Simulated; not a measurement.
input.yaml

```yaml
crystal:
  lattice:
    - [3.2108957402, 0.0, 0.0]
    - [0.0, 3.2108957402, 0.0]
    - [0.0, 0.0, 3.2108957402]
  atoms:
    - { symbol: Pb, position: [0.0, 0.0, 0.0] }
hamiltonian:
  xc: r2scan0
  pseudopotentials:
    kind: paw
    paw:
      Pb: "pseudopotentials/Pb.paw"
basis:
  ecutwfc: 500
  fft_grid_basis: typed
kpoints:
  mp_grid: { grid: [5, 5, 5], shift: [0, 0, 0] }
magnetization:
  spin_polarized: false
scf:
  occupations: { method: fermi_dirac, width: 0.1 }
```

Terminal output

```
Engine: dft, aarch64-unknown-linux-gnu
Pseudopotentials: kind: paw
Pseudopotential: Pb, paw, valence charge 14, recommended cutoff 500 eV (meta_gga) 
Functional definition: r2SCAN0
  parameter a = 0.25
  parameter k0 = 0.174
  parameter k1 = 0.065
  parameter a1 = 4.9479
  exchange = (1 - a)*r2scan_x(k0 = k0, k1 = k1, a1 = a1) + a*exact_x
  correlation = r2scan_c
Crystal: 1 atoms, lattice volume = 33.104 Å³
Basis set: ecut = 500 eV, 847 PW (Γ), exchange–correlation on 96×96×96 points (64 copies of the dense FFT grid, shifted against one another)
Bands: 11, of which v1, the nominal top of the filled ones, is band 7 counted from 1 (6 counted from 0)
Symmetry: 48 space group operations
Space group: Pm-3m (ITA 221), of the structure as read, at distance tolerance 3.2e-5 Å
k-points: 10 of 125
Non-local potential: Pb, projectors of the file, l = 0: 2, l = 1: 2, l = 2: 2, l = 3: 2
PAW form: soft (Blöchl's): semilocal exchange-correlation on the pseudo side does not see the compensation charge
PAW frozen core: Pb, regenerated for the run's functional, and the local potential with it (the file was generated under x = pbe(κ = 0.804, μ = 0.2195149727645171), c = pbe(β = 0.06672455060314922))
PAW one-centre angular grid: Pb, 590 points (default); XC on 160 Gauss nodes
Initial density: superposition of atomic densities (neutral atoms: chi_scale 0, normalization atom), corrected by the library's trained network
Initial wavefunctions: pseudopotential atomic-orbital guess
Functional: x = r2scan, c = r2scan; τ floored in thin density (d = 2e-4 eV/Å³), warm-up for x = 0.75 r2scan + 0.25 exact, c = r2scan; τ floored in thin density (d = 2e-4 eV/Å³)
SCF iter   1: F=—  HF=-11920.888902 eV  |F-HF|=—  |Δ(HF+E_count)|=         —  Δρ=6.69e-3  dr2=9.91e-3  dr2_τ=1.48e-3  ethr=1.77e-3  ⟨swp⟩=11.6  Hψ=569  notcnv=0
iter 2 solved again at ethr=3.51e-6 eV; its pass at ethr=7.08e-5 eV (dr2=4.91e-4 eV) is discarded
SCF iter   2: F=—  HF=-11920.888710 eV  |F-HF|=—  |Δ(HF+E_count)|=   1.92e-4  Δρ=1.79e-3  dr2=4.89e-4  dr2_τ=5.73e-5  ethr=3.51e-6  ⟨swp⟩=3.2  Hψ=488  notcnv=0
SCF iter   3: F=—  HF=-11920.888890 eV  |F-HF|=—  |Δ(HF+E_count)|=   1.80e-4  Δρ=5.82e-4  dr2=5.64e-5  dr2_τ=3.51e-6  ethr=3.49e-6  ⟨swp⟩=2.0  Hψ=179  notcnv=0
SCF iter   4: F=—  HF=-11920.888933 eV  |F-HF|=—  |Δ(HF+E_count)|=   4.32e-5  Δρ=7.10e-5  dr2=7.17e-7  dr2_τ=1.45e-7  ethr=4.03e-7  ⟨swp⟩=3.7  Hψ=212  notcnv=0
SCF iter   5: F=—  HF=-11920.888934 eV  |F-HF|=—  |Δ(HF+E_count)|=   9.49e-7  Δρ=2.49e-5  dr2=1.13e-7  dr2_τ=1.54e-8  ethr=5.12e-9  ⟨swp⟩=4.1  Hψ=273  notcnv=0
SCF iter   6: F=-11920.888934 eV  HF=-11920.888934 eV  |F-HF|=2.48e-8  |Δ(HF+E_count)|=   1.35e-7  Δρ=8.97e-6  dr2=2.98e-8  dr2_τ=1.15e-9  ethr=8.04e-10  ⟨swp⟩=3.7  Hψ=261  notcnv=0
SCF 1 converged in 6 iterations: F = -11920.888934 eV  dr2 = 2.98e-8
Initial density: handed on by an earlier stage of this run
Initial wavefunctions: those handed on with the density
Functional: x = 0.75 r2scan + 0.25 exact, c = r2scan; τ floored in thin density (d = 2e-4 eV/Å³)
Frozen-core exchange: fock
iter 1 solved again at ethr=1.58e-5 eV; its pass at ethr=1.00e-1 eV (dr2=2.22e-3 eV) is discarded
SCF iter   1: F=—  HF=-11918.311875 eV  |F-HF|=—  |Δ(HF+E_count)|=         —  Δρ=3.44e-3  dr2=2.61e-3  dr2_τ=3.35e-5  ethr=1.58e-5  ⟨swp⟩=4.9  Hψ=623  notcnv=0
SCF iter   2: F=—  HF=-11918.311641 eV  |F-HF|=—  |Δ(HF+E_count)|=   2.34e-4  Δρ=1.23e-3  dr2=4.83e-4  dr2_τ=1.43e-5  ethr=1.58e-5  ⟨swp⟩=2.0  Hψ=177  notcnv=0
SCF iter   3: F=—  HF=-11918.313423 eV  |F-HF|=—  |Δ(HF+E_count)|=   1.78e-3  Δρ=7.65e-4  dr2=1.17e-4  dr2_τ=2.07e-6  ethr=2.18e-6  ⟨swp⟩=4.0  Hψ=258  notcnv=0
SCF iter   4: F=—  HF=-11918.313426 eV  |F-HF|=—  |Δ(HF+E_count)|=   2.55e-6  Δρ=1.19e-4  dr2=6.85e-6  dr2_τ=6.00e-8  ethr=7.71e-7  ⟨swp⟩=2.0  Hψ=177  notcnv=0
SCF iter   5: F=-11918.313461 eV  HF=-11918.313461 eV  |F-HF|=3.93e-9  |Δ(HF+E_count)|=   3.55e-5  Δρ=7.70e-5  dr2=1.22e-6  dr2_τ=1.77e-8  ethr=1.73e-8  ⟨swp⟩=4.0  Hψ=362  notcnv=0
SCF 2 stopped early in 5 iterations: F = -11918.313461 eV  dr2 = 1.22e-6
hybrid outer 1: dexx = +1.796e-3 eV, tail = 5.32e-6 eV
Frozen-core exchange: fock
SCF iter   1: F=—  HF=-11918.313425 eV  |F-HF|=—  |Δ(HF+E_count)|=         —  Δρ=1.93e-5  dr2=1.17e-7  dr2_τ=8.59e-9  ethr=1.90e-7  ⟨swp⟩=4.4  Hψ=265  notcnv=0
iter 2 solved again at ethr=1.64e-11 eV; its pass at ethr=7.96e-10 eV (dr2=2.30e-9 eV) is discarded
SCF iter   2: F=-11918.313425 eV  HF=-11918.313425 eV  |F-HF|=6.78e-10  |Δ(HF+E_count)|=   9.62e-8  Δρ=3.87e-6  dr2=5.61e-9  dr2_τ=1.96e-10  ethr=1.64e-11  ⟨swp⟩=3.8  Hψ=539  notcnv=0  defer=3
SCF 3 converged in 2 iterations: F = -11918.313425 eV  dr2 = 5.61e-9
hybrid outer 2: dexx = +2.276e-8 eV, tail = 1.36e-8 eV, Δε = 2.10e-3 eV (about 1.84e-4 eV left of the loop's levels)
hybrid SCF converged: 2 outer / 7 inner (+6 warm-up), last move |dexx| = 2.28e-8 eV, tail = 1.36e-8 eV
Stability not checked: this state was not tested for a lower state beside it, because the functional holds exact exchange (a hybrid, or Hartree-Fock), whose exchange loop this test does not read (fock_operator; see scf.lower_state_search)
Free energy (F): -11918.313425 eV
Frozen-core exchange: fock
Harris-Foulkes:  -11918.313425 eV  (|F-HF|=6.78e-10)
Internal energy: -11918.306408 eV  (E = F + TS)
E sigma→0 (E₀):  -11918.309917 eV
Entropy (-TS):   -0.007017 eV (-7.017 meV/atom)
Fermi energy:    8.531433 eV
--- Per-component energies (eV) ---
  E_band       = -89.957256
  E_kinetic    = 288.656967
  E_local      = -1118.542614  (includes V_loc(G=0)·N_el)
  E_nonlocal   = 350.029984
  E_hartree    = 448.444510
  E_xc         = -160.327905
  E_vxc        = -110.834685  (∫ρ·V_xc dr)
  E_exx        = -37.004146  (= α·E_x^exact, valence–valence)
  E_paw        = -10443.540033  (= ΣΔE_a)
  E_vpaw       = -329.934057  (= ΣTr[D̂ρ^β])
  E_aug_tail   = 0.000020  (compensation charges beyond the density's cutoff)
  E_vtau       = 7.788214  (kinetic-family band-sum trace: ∫τ·v_τ [+ j·A + Jᵃ·Aᵃ] dr)
  E_ewald      = -1246.971546
  E_core_change = 0.948355  (= ΣΔE_core)
  E_smearing   = -0.007017  (= −TS)
  E_closure    = 0.000000  (closes the sum)
  Σ components = -11918.313425   (vs F -11918.313425, Δ=0.00e0)
--- Band table (eV; the first three rows and the last of 10) ---
  k-point 0: bands = ["-10.7737", "-10.7737", "-10.0941", "-10.0941", "-10.0941", "-4.1319", "15.4567", "15.4567", "15.4567"]
  k-point 1: bands = ["-10.7609", "-10.6022", "-10.1582", "-10.1582", "-10.0889", "-3.4652", "10.6862", "16.1564", "16.1564"]
  k-point 2: bands = ["-10.7402", "-10.3329", "-10.2607", "-10.2607", "-10.0804", "-1.7134", "5.1606", "17.6848", "17.6848"]
  k-point 9: bands = ["-10.4604", "-10.4550", "-10.4550", "-9.9650", "-9.9650", "3.0776", "9.9524", "9.9524", "10.5106"]
  guard bands above this table: 2 of the run's 11 bands. The solve was not asked for them (output.publish_guard_bands: true or output.eigenvalues: true publishes all)
```

Command:

```sh
dft run input.yaml --threads 4 --pin off --max-ram 8192MiB --backend cpu --events-out ev --progress --plain --runs-dir out
```

On 4 threads of Arm Neoverse V1 (shared host) this took about 4.4 s of wall time and 13 s of CPU time, with 0.89 GiB at the peak.
